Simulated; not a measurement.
# Os-Re-Os stack of (111) layers: electron–phonon coupling and resistivity, part 2 of 3

Each step names its level of theory.

So far: Set-up; Rough relaxation; Relaxation.

## Step 4: Relaxing tightly for phonons

Level of this step: DFT PBE, scalar-relativistic, plane waves, PAW; PAW set soft_1.

Phonons are second derivatives about the minimum, so the remaining forces must be small: the thresholds are tightened.

Input file input.yaml:

```yaml
crystal:
  lattice:
    - [2.7031730853, -2.8377e-06, 0.0]
    - [-1.3515840851, 2.3410179816, 0.0]
    - [0.0, 0.0, 32.7808944788]
  atoms:
    - { symbol: Os, position: [0.0, 0.0, 0.1699948669] }
    - { symbol: Re, position: [0.3333333333, 0.6666666667, 0.2362725338] }
    - { symbol: Os, position: [0.6666666667, 0.3333333333, 0.3025502008] }
  periodic: [true, true, false]
kpoints:
  mp_grid: { grid: [12, 12, 1] }
hamiltonian:
  xc: pbe
  pseudopotentials: { kind: paw, paw: { folder: soft_1 } }
scf:
  occupations: { method: methfessel_paxton, width: 0.2 }
output:
  forces: true
  stress: true
  eigenvalues: true
  write_density: true
  write_potential: true
  elf: true
  volumetric_format: npy
relax:
  adjacent_minimum: "off"
  f_tol: 0.001
  max_steps: 60
  cell: { stress_2d_tol: 0.002 }
```

On the command line:

```console
> dft run input.yaml --threads 4 --pin off --max-ram 20480MiB --backend cpu --events-out ev --progress --plain --runs-dir out
```

Numbers of over 12 decimals in the logs are rounded to 6 here.

Output:

```text
[the first part of the log is left out]
  E_vxc        = -779.055993  (∫ρ·V_xc dr)
  E_paw        = -26799.308435  (= ΣΔE_a)
  E_vpaw       = -651.531252  (= ΣTr[D̂ρ^β])
  E_aug_tail   = 0.000944  (compensation charges beyond the density's cutoff)
  E_ewald      = 90310.495919
  E_smearing   = -0.009158  (= −TS)
  E_closure    = 0.000000  (closes the sum)
  Σ components = -33639.016906   (vs F -33639.016906, Δ=0.00e0)
--- Forces (eV/Å), atoms counted from 1 ---
  atom   1  Os     0.00000000     0.00000000     0.00010509
  atom   2  Re     0.00000000     0.00000000     0.00000000
  atom   3  Os    -0.00000000    -0.00000000    -0.00010509
  max |Σ_I F_I| component: 2.31e-18 eV/Å
--- 2D stress c σ (N/m, compression-positive) ---
       -0.001404       0.000000      -0.000000
        0.000000      -0.001404      -0.000000
       -0.000000      -0.000000      -0.000000
  P = ½ c Tr σ = -0.0014 N/m
--- Band table (eV; the first three rows and the last of 19) ---
[...]
--- Relaxed structure (4 steps of the walk, 3 accepted, 1 SCFs on fresh bases) ---
[...]
cell:  # Å, volume = 207.4253 Å³
    - [2.703057, -2.837595027704041e-6, 0]
    - [-1.351526, 2.340917, 0]
    - [0, 0, 32.7808944788]
  atoms:
    - { symbol: Os, position: [0, 0, 0.169987] }
    - { symbol: Re, position: [0.333333, 0.666667, 0.236273] }
    - { symbol: Os, position: [0.666667, 0.333333, 0.302558] }
```

Elapsed: 12 s, on 4 threads of Arm Neoverse V2, shared host; peak memory 0.58 GiB; 45 s of CPU time.

Little changed from the start: no atom moved by 0.005 Å and no cell edge by 0.1 %.

Valence density in the ca plane at fractional y = 0.000, with atoms of Os within 0.2 Å of it. It is the smooth field of the valence electrons, not physical close to the nuclei.

Ten steps, logarithmic in the rise over the least value, from '0' (0.0 e/Å³) to '9' (8.5 e/Å³), each cell a mean:
```
00000000000136999743333323333221000000000000
00000000000125787643444333444321000000000000
00000000000123555434555434555421000000000000
00000000000123343334566444666421000000000000
00000000000123444334565444565421000000000000
00000000000124676543454333454321000000000000
00000000000136898643343333343321000000000000
00000000000137999753333222333221000000000000
```
Columns run along c (16.0 Å, from fractional 0.00 to 0.49 of the cell), rows up along a (2.7 Å). Atoms in or near the plane, at fractional coordinates: Os at (0.17, 0.00).

Electrostatic potential energy in the ca plane at fractional y = 0.000, with atoms of Os within 0.2 Å of it. With pseudopotentials it is smooth inside the atoms' cores, unlike the true potential.

Values in eV, 5 rows by 16 columns, each cell a mean:
```
  0   0   0  -1 -13 -60 -31  -8  -6  -6  -6  -1   0   0   0   0
  0   0   0   0  -5 -26 -12 -22 -15 -17 -18  -2   0   0   0   0
  0   0   0   0  -2 -10  -8 -30 -21 -24 -25  -3   0   0   0   0
  0   0   0   0  -7 -42 -19 -16 -11 -12 -12  -2   0   0   0   0
  0   0   0  -1 -16 -62 -36  -7  -5  -5  -4  -1   0   0   0   0
```
Columns run along c (16.0 Å, from fractional 0.00 to 0.49 of the cell; values clipped at the 3rd and 97th percentile), rows up along a (2.7 Å). Atoms in or near the plane, at fractional coordinates: Os at (0.17, 0.00).

ELF in the ca plane at fractional y = 0.000, with atoms of Os within 0.2 Å of it. It is the smooth field of the valence electrons, not physical close to the nuclei.

Ten even steps from '0' (0.00) to '9' (0.60), each cell a mean:
```
00000000001237989766555444566654310000000000
00000000011235898665444454455554210000000000
00000000012345555554465465565443210000000000
00000000012456665553586466676543210000000000
00000000012455554553575465566443210000000000
00000000012335777565454455455543210000000000
00000000001237999766555444456654310000000000
00000000001238978756666434567764310000000000
```
Columns run along c (16.0 Å, from fractional 0.00 to 0.49 of the cell), rows up along a (2.7 Å). Atoms in or near the plane, at fractional coordinates: Os at (0.17, 0.00).

## Step 5: Phonons: q 2×2×1, k 6×6×1

Couplings are defined for a stable lattice alone, so phonons come first.

Input file input.yaml:

```yaml
crystal:
  lattice:
    - [2.7030567495, -2.8376e-06, 0.0]
    - [-1.3515259173, 2.3409172317, 0.0]
    - [0.0, 0.0, 32.7808944788]
  atoms:
    - { symbol: Os, position: [0.0, 0.0, 0.1699866576] }
    - { symbol: Re, position: [0.3333333333, 0.6666666667, 0.2362725338] }
    - { symbol: Os, position: [0.6666666667, 0.3333333333, 0.3025584101] }
  periodic: [true, true, false]
kpoints:
  mp_grid: { grid: [6, 6, 1] }
hamiltonian:
  xc: pbe
  pseudopotentials: { kind: paw, paw: { folder: soft_1 } }
scf:
  occupations: { method: methfessel_paxton, width: 0.2 }
output:
  eigenvalues: true
phonons:
  method: dfpt
  qmesh: [2, 2, 1]
  temperatures: { t_max: 1000, t_step: 50 }
  qpath:
    path:
      - [0.0, 0.0, 0.0]
      - [0.5, 0.0, 0.0]
      - [0.33333333, 0.33333333, 0.0]
      - [0.0, 0.0, 0.0]
    npoints: 10
```

Output:

```text
Warning: crystal.symmetry: narrowed to the stabiliser of the run's FFT grids — unitary ops 12 → 6. A phonons.method: dfpt run fills in the rows of the dynamical matrix that it does not solve by its symmetry operations, which is exact only for operations that map its FFT grids onto themselves: filled in by any other, the frequencies could depend on the order in which like atoms are typed, or, by more than the grids' own error, on where the crystal sits among the grids' points. Excluded: 6 operations. The run can therefore solve more perturbations, solve them on more k-points, or both, and cost more. [rest of the remark cut]
[...]
Crystal: 3 atoms, lattice volume = 207.425 Å³
Basis set: ecut = 420 eV, 4123 PW (Γ), exchange–correlation on 40×40×450 points (8 copies of the dense FFT grid, shifted against one another)
Bands: 29, of which v1, the nominal top of the filled ones, is band 24 counted from 1 (23 counted from 0)
Symmetry: 12 space group operations
k-points: 7 of 36 (irreducible under 6 space group operations, time reversal used)
[...]
SCF iter   1: F=—  HF=-33640.161097 eV  |F-HF|=—  |Δ(HF+E_count)|=         —  Δρ=2.91e-2  dr2=5.14e0  ethr=3.10e-3  ⟨swp⟩=15.4  Hψ=3702  notcnv=0
automatic band count: the SCF goes on with 34 bands, as 29 were too few: they end inside the smearing window of the response
[...]
SCF iter   2: F=—  HF=-33640.072738 eV  |F-HF|=—  |Δ(HF+E_count)|=   8.84e-2  S|Δr|=    0.00e0  Δρ=2.45e-2  dr2=5.99e0  ethr=3.10e-3  ⟨swp⟩=4.1  Hψ=729  notcnv=0  defer=19
[...]
SCF iter  12: F=-33639.167242 eV  HF=-33639.167242 eV  |F-HF|=2.91e-11  |Δ(HF+E_count)|=  4.95e-10  S|Δr|=    0.00e0  Δρ=1.38e-8  dr2=2.93e-13  ethr=1.00e-12  ⟨swp⟩=27.1  Hψ=2257  notcnv=0
SCF 1 converged in 12 iterations: F = -33639.167242 eV  dr2 = 2.93e-13
[...]
phonons: the bands overlap, so this run is a metal and interpolates without the dipole-dipole term. If the crystal is really an insulator or semiconductor, its LO-TO splitting is missing
NSCF: frozen V_eff on 7 k-points
[...]
DFPT response loops at q = (0, 0, 0) (fractional): preconditioner auto → none (partly filled bands, converged f_vac=0.738); β = 0.50; Broyden in place of MSR1
[...]
SCF converged after 12 iterations
Stability not checked: this state was not tested for a lower state beside it, because cold or Methfessel-Paxton smearing, or corrected tetrahedra, fill the levels in a way that the test cannot read (fill_not_monotonic; see scf.lower_state_search)
Free energy (F): -33639.167242 eV
[...]
Internal energy: -33639.160711 eV  (E = F + TS)
E sigma→0 (E₀):  -33639.165609 eV
Entropy (-TS):   -0.006531 eV (-2.177 meV/atom)
Fermi energy:    -5.005402 eV
Step filling:    the computed levels leave a gap of 0.0470 eV = 0.2 smearing widths at the electron count; against every level under it full and every level over it empty, smearing changes F+E_penalty+E_count by -5.707 meV and its σ→0 estimate by -4.074 meV
[...]
--- Band table (eV; the first three rows and the last of 7) ---
  k-point 0: bands = [... 20 lower, -7.2219, -7.0621, -7.0621, -5.9813, -4.6238, -4.3702, -4.3702, -4.1783, ... 6 higher]
  k-point 1: bands = [... 20 lower, -6.7022, -6.6943, -6.5142, -6.0911, -5.9381, -4.9652, -4.6095, -3.9308, ... 6 higher]
  k-point 2: bands = [... 20 lower, -6.7857, -6.3089, -5.1962, -4.3436, -3.8525, -3.8402, -3.6395, -2.6737, ... 6 higher]
  k-point 6: bands = [... 20 lower, -7.4022, -7.3953, -5.0122, -5.0122, -3.4261, -3.4261, -2.2106, 1.9780, ... 6 higher]
  ° read free of the cell's end (the report's vacuum.weakly_bound_levels)
--- Phonons (Γ-DFPT): 6 representative perturbations + reference (Σ response iterations 33) ---
  ASR residual: 2.225e-4 → 0.000e0 eV/Å²; symmetrization residual: 5.535e-5 eV/Å²
  The last average, over the group as it would stand without the narrowing to the FFT grids, took up to 2.188e-5 eV/Å² of the zone centre's force constants
  ASR residual per site (eV/Å²): 1.22e-4 2.22e-4 7.81e-5
  Γ frequencies (cm⁻¹): 0.00 0.00 0.00 81.93 81.93 126.01 126.01 138.71 215.39
--- Phonons (arbitrary-q DFPT): 2 irreducible q on the 2×2×1 mesh ---
  q = [0.0000, 0.0000, 0.0000] (star 1, of the zone-centre solve; hermiticity 2.60e-6, symmetrization 1.30e-6, taken by the last average 1.03e-6): -0.00 0.00 0.00 81.93 81.93 126.01 126.01 138.71 215.39
  q = [0.0000, -0.5000, 0.0000] (star 3, 9 solved perturbations in 159 linear systems a pass and spin channel, the states on 20 of 36 k-point pairs; hermiticity 3.15e-6, symmetrization 1.17e-6, taken by the last average 9.72e-7): 110.00 118.87 123.63 125.55 138.20 150.35 167.42 179.86 188.30
  sum rule: each row above includes the acoustic sum rule's correction from the zone centre's row sums; it moved no ω² by more than (0.57 cm⁻¹)²
  mesh force constants: q→R imaginary residual 1.03e-17; ASR residual 2.225e-4 → 0.000e0 eV/Å²; symmetrization residual 1.421e-14 eV/Å²
  interpolated dispersion: 31 rows × 9 modes
  density of states and harmonic sums: on the 26×26×1 q-mesh, interpolated from the force constants of a 2×2×1 supercell (no non-analytic term)
  largest difference from the sums on the solved wave vectors: F 1.57e-1 eV, S 2.21e-4 and C_V 6.42e-5 eV/K
  zero-point energy: 0.075116 eV/cell   skipped modes (ω ≤ 0): 3   left out of the sums: 4.93e-4 of the cell's modes: C_V's classical limit lies that fraction below 3 k_B per atom; for a crystal, a wire or a layer, F and S can be off by more, and a phonons.interpolated_qmesh denser along its periods is the remedy for the sampling
```

Elapsed: 55 s, on 4 threads; peak memory 0.91 GiB; 3.5 min of CPU time.

This step gave:

| Property | Result |
| --- | --- |
| zero point energy | 0.07512 eV/cell |
| share of imaginary modes in the plain interpolation between solved wavevectors | 0 |
| highest frequency, solved or plainly interpolated | 215.4 cm⁻¹ |

Solved on the 2×2×1 mesh alone; all other wavevectors are interpolated. The phonon branches at the labelled points (cm⁻¹):

| point | branch 1 | branch 2 | branch 3 | branch 4 | branch 5 | branch 6 | branch 7 | branch 8 | branch 9 |
| --- | --- | --- | --- | --- | --- | --- | --- | --- | --- |
| Γ | 0 | 0 | 0 | 82 | 82 | 126 | 126 | 139 | 215 |
| halfway | 79 | 81 | 98 | 106 | 134 | 134 | 146 | 156 | 194 |
| M | 110 | 119 | 124 | 126 | 138 | 150 | 167 | 180 | 188 |
| halfway | 126 | 127 | 128 | 133 | 138 | 156 | 165 | 174 | 181 |
| K | 130 | 133 | 133 | 153 | 157 | 157 | 163 | 164 | 164 |
| halfway | 88 | 96 | 107 | 113 | 135 | 144 | 148 | 161 | 188 |
| Γ | 0 | 0 | 0 | 82 | 82 | 126 | 126 | 139 | 215 |

The phonon branches as a text plot (rows in cm⁻¹):

```
    211 |*******                                           ******
    202 |       **                                       **
    193 |         **                                  ***
    184 |           ****************                **
    175 |               ****   *********     *******
    166 |           ***************************   **
    157 |         ********        ***********  **********
    148 |     **********  ********   ****  **       **   **
    139 |*****  **  ******************       ************  ******
    130 |***********          ********************    ***********
    121 |       **    *************          *******
    112 |           ************               *******   **
    103 |     **  ********                        *******
     94 |   **  ******                              **   ****
     85 |*******                                    **     ******
     76 |     **  **                                  *****
     67 |       **
     58 |                                                ****
     49 |   ****
     40 |                                                  **
     31 |   **                                               ***
     22 | **                                                 ***
     13 | **
      4 |*                                                      *
         Γ                   M           K                      Γ
```

Among the solved wavevectors the lowest mode, translations apart, is 81.9 cm⁻¹, so these are real on this k mesh.

(Continued in part 3 of 3.)

[Logs are printed without paths, hosts, clocks, repeated set-up lines and the standing remarks that a program may print on its own settings, such as how far it seeks lower states.]

[Hosts, paths, dates, database ids (printed as entryN), source tags and the programs' standing remarks are cut or masked in the printed files.]
